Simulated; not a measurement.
All numbers below come from an electronic-structure code, DFT PBE, scalar-relativistic, plane waves, PAW. All cells share a 420 eV cutoff and Γ-centred k meshes spaced about 0.3 Å⁻¹ or finer (0.25 for metals, 2π included). These runs have no spin polarisation.

These are static total energies at zero pressure.

Two forms of HfTi2S5 were relaxed alike.

A.

```
CELL_PARAMETERS angstrom
4.34790 0.00000 0.00000
0.00000 4.34790 0.00000
0.00000 0.00000 6.62373
ATOMIC_POSITIONS crystal
Hf 0.50000 0.50000 0.50000
Ti 0.00000 0.00000 0.00000
Ti 0.50000 0.50000 0.00000
S 0.00000 0.50000 0.78885
S 0.50000 0.00000 0.78885
S 0.00000 0.50000 0.21115
S 0.50000 0.00000 0.21115
S 0.00000 0.00000 0.50000
```

B.

```
CELL_PARAMETERS angstrom
3.55168 0.00000 0.00000
-1.77584 3.07585 0.00000
0.00000 0.00000 16.24823
ATOMIC_POSITIONS crystal
Hf 0.00000 0.00000 0.50000
Ti 0.33333 0.66667 0.08854
Ti 0.66667 0.33333 0.91146
S 0.33333 0.66667 0.40823
S 0.66667 0.33333 0.59177
S 0.66667 0.33333 0.17016
S 0.33333 0.66667 0.82985
S 0.00000 0.00000 0.00000
```

Problem. Which form is favoured at zero pressure, and by what margin per atom?

Solution. B is lower, by 0.59 eV/atom. A has space group P4/mmm (No. 123), 15.7 Å³/atom and no gap on its mesh; B has space group P-3m1 (No. 164), 22.2 Å³/atom and no gap. Counting S atoms around Hf and Ti (those within 1.25 times the shortest such distance or 1.15 times the sum of covalent radii), A has Hf 12, Ti 8 and B has Hf 6, Ti 6. Both come from trial cells of a structure search.

Weakly bound directions are ill-defined at this level, which has no dispersion term (P-3m1), and this can change margins and order among such cells. These runs have no spin–orbit coupling, which can matter for Hf. Trial moments fell under 0.15 μB along the way in P-3m1; another start might hold them. B has imaginary phonons (to 80i cm⁻¹), so it is a saddle point at this level. A kick in its own cell came back all the same. Other cells relaxed within their symmetry can be saddle points.

Wall times, where recorded: PBE cell relaxation (3 runs, 8 atoms), 32 s to 1.9 min each on one thread; PBE phonon run, 8.9 min on 3 threads. They ran on Intel Xeon Platinum 8488C (Sapphire Rapids). Launch command of the longest: `dft run input.yaml --threads 3 --pin off --max-ram 7680MiB --backend cpu --events-out ev --progress --plain --runs-dir out`. The times give a sense of scale, and aren't a controlled comparison. The hosts were shared, so the times are rough. The program was a development build.
